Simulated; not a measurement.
A single-point calculation of a 12-atom cell of Hf3SiO8 built on the anatase structure with a PAW code, at the level HSE06. The cell was relaxed beforehand with r2SCAN.

```yaml
crystal:
  lattice:
    - [5.4177639387, -1.9593191009, 0.0779501205]
    - [5.4177639387, 1.9593191009, 0.0779501205]
    - [-2.7983257662, 0.0, 7.105208144]
  atoms:
    - { symbol: Hf, position: [-0.0217389269, -0.0217389269, -0.0131800402] }
    - { symbol: Hf, position: [0.2576044478, 0.2576044478, 0.3695028199] }
    - { symbol: O, position: [0.4643308254, 0.4643308254, 0.4758664062] }
    - { symbol: O, position: [0.2206478758, 0.2206478758, 0.0917280282] }
    - { symbol: O, position: [0.052422021, 0.052422021, 0.2680872194] }
    - { symbol: O, position: [0.8035580638, 0.8035580638, 0.4125857487] }
    - { symbol: Hf, position: [0.0112465857, 0.0112465857, 0.5083968584] }
    - { symbol: Si, position: [0.2408226388, 0.2408226388, 0.8741853549] }
    - { symbol: O, position: [0.4162477127, 0.4162477127, 0.9560495482] }
    - { symbol: O, position: [0.2177046537, 0.2177046537, 0.6293029659] }
    - { symbol: O, position: [0.0634513191, 0.0634513191, 0.7901987958] }
    - { symbol: O, position: [0.7737027829, 0.7737027829, 0.8872762946] }
kpoints:
  mp_grid: { grid: [4, 4, 2] }
  band_path:
    path:
      - [0.0, 0.0, 0.0]
      - [-0.2873444405, 0.2873444405, 0.0]
      - [-0.7126555595, -0.2873444405, 0.0]
      - [-0.5, -0.5, 0.0]
      - [-0.5, -0.5, 0.5]
      - [-0.7313638521, -0.2686361479, 0.5]
      - [-0.2686361479, 0.2686361479, 0.5]
      - [0.0, 0.0, 0.5]
      - [-0.5, 0.0, 0.5]
      - [0.239583, -0.25, -0.5]
    npoints: 1
hamiltonian:
  xc: hse06
scf:
  occupations: { method: fixed }
  n_extra_bands: 7
output:
  forces: true
  stress: true
  eigenvalues: true
  write_density: true
  write_potential: true
  elf: true
  volumetric_format: npy
```

In the abridged output below, numbers in square brackets stand for lines, or ends of lines, that were taken out.
```
Functional definition: HSE06
Crystal: 12 atoms, lattice volume = 151.700 Å³
Basis set: ecut = 420 eV, 3005 PW (Γ)
Bands: 72, of which v1, the nominal top of the filled ones, is band 65 counted from 1 (64 counted from 0)
[1]
Exchange kernel: α = 0.2500, screened, ω = 0.2079 Å⁻¹, Wigner–Seitz truncation, v(0) = 1036.2682 eV·Å³, q-mesh 4×4×2
hybrid outer 1: dexx = +7.263e-2 eV, tail = 3.02e-3 eV
hybrid outer 2: dexx = +7.187e-6 eV, tail = 4.71e-7 eV, Δε = 9.38e-3 eV, ΔF = 6.37e-3 eV/Å
hybrid outer 3: dexx = +9.147e-9 eV, tail = 6.07e-9 eV, Δε = 1.59e-4 eV, ΔF = 1.61e-4 eV/Å
hybrid SCF converged: 3 outer / 16 inner (+3 warm-up)
Free energy (F): -52357.884594 eV
[2]
--- Forces (eV/Å), atoms counted from 1 ---
[3]
--- Stress (GPa, compression-positive) ---
       -0.271775       0.000000      -0.159591
        0.000000       0.134706       0.000000
       -0.159590       0.000000       0.009337
  P = ⅓ Tr σ = -0.0426 GPa (-0.426 kbar)
--- Band table (eV; the first three rows and the last of 14) ---
[4]
```

The rows of the band table are 0: (0, 0, 0) = Γ, 1: (0, 0, -1/2) = A, 2: (0, 1/4, 0), 13: (-1/2, -1/2, -1/2) = M₂.

Task: Fill in the blanks. They hold the forces, the Fermi energy and the band table, the symmetry found.

Result:
```
[1]
Symmetry: 2 space group operations
Space group: Cm (ITA 8)
[2]
Fermi energy:    9.282396 eV
[3]
  atom   1  Hf    -0.08384      0.00000    -0.04663
  atom   2  Hf      0.04569      0.00000      0.00659
  atom   3  O     -0.07632      0.00000    -0.03630
  atom   4  O     -0.04648      0.00000    -0.06723
  atom   5  O       0.06585      0.00000      0.01828
  atom   6  O       0.06845      0.00000      0.00342
  atom   7  Hf      0.00289      0.00000      0.05200
  atom   8  Si      0.00551      0.00000      0.01869
  atom   9  O     -0.06324      0.00000    -0.02378
  atom  10  O     -0.08394      0.00000      0.00824
  atom  11  O       0.09716      0.00000      0.03801
  atom  12  O       0.06826      0.00000      0.02870
[4]
  k-point 0: bands = […, 7.6120, 7.9047, 7.9474, 8.2978, 8.6717, 8.6769, 14.9599, 15.3522, 16.1637, 16.2295, …]
  k-point 1: bands = […, 7.7742, 7.8939, 8.0731, 8.3614, 8.3901, 8.6570, 15.5249, 15.8450, 15.8784, 16.3817, …]
  k-point 2: bands = […, 7.5643, 7.7824, 7.9754, 8.2098, 8.4346, 8.9887, 15.5986, 15.7961, 16.0182, 16.3697, …]
  k-point 13: bands = […, 7.8811, 7.9721, 8.1006, 8.3943, 8.5087, 8.6409, 15.5633, 15.5681, 15.6034, 16.3648, …]
```
Only the leading digits can be foreseen; the rest is this run's record.

With HSE06 the valence top lies at k = (0.240, -1/4, -1/2) and the conduction bottom at Γ, 5.68 eV higher; the smallest vertical gap, at L₂, is 5.89 eV. The mean stress, 0.0 GPa, is small, and the program warns that its thresholds are loose for a hybrid's stress. The largest force is 0.10 eV/Å.

Wall time 80 s on 1 × NVIDIA H100 80GB HBM3 with 2 threads of AMD EPYC 7R13 Processor (Zen 3) (shared host); peak host memory 2.7 GiB.

The cell comes from a prototype generator: it can be a known phase or a hypothetical one. Spin polarisation is off.

The runs are scalar-relativistic, without spin-orbit coupling.

The meshes of the hybrids are coarse, so their gaps aren't converged to the digits shown.
